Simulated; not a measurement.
Level of theory: DFT PBE, scalar-relativistic, plane waves, PAW. Settings: cutoff 420 eV, Γ-centred meshes spaced at most about 0.3 Å⁻¹, and about 0.25 Å⁻¹ or finer for metals (2π included), Gaussian smearing. No spin polarisation.

All energies are static (0 K, no zero-point motion).

Question: Which of these relaxed structures of Ba3Sc is the lowest in energy?
A.

```
CELL_PARAMETERS angstrom
6.58053 0.00000 0.00000
-3.29026 5.69890 0.00000
0.00000 0.00000 6.70249
ATOMIC_POSITIONS crystal
Ba 0.00000 0.00000 0.50000
Ba 0.33333 0.66667 0.00000
Ba 0.66667 0.33333 0.00000
Sc 0.00000 0.00000 0.00000
```

B.

```
CELL_PARAMETERS angstrom
0.00000 4.58911 4.58911
4.58911 0.00000 4.58911
4.58911 4.58911 0.00000
ATOMIC_POSITIONS crystal
Ba 0.50000 0.50000 0.50000
Ba 0.25000 0.25000 0.25000
Ba 0.75000 0.75000 0.75000
Sc 0.00000 0.00000 0.00000
```

Answer: B. The other, A, lies 0.31 eV/atom higher. Forms: B BiF3 (D0_3) type, Fm-3m; A Li3N type, P6/mmm. Counting all near atoms (those within 1.25 times the shortest distance at each site; a plus sign parts nearer from farther groups; a slash parts the counts of unlike sites): B has Ba 8+6, Sc 8+6; A has Ba 2/6, Sc 2+6. Both come from invented guesses. Even the lowest of the cells shown lies +0.29 eV/atom against the elements.

Cells relaxed within their symmetry can be saddle points. Some types were kept out of the candidates beforehand, so the set may lack a known form.
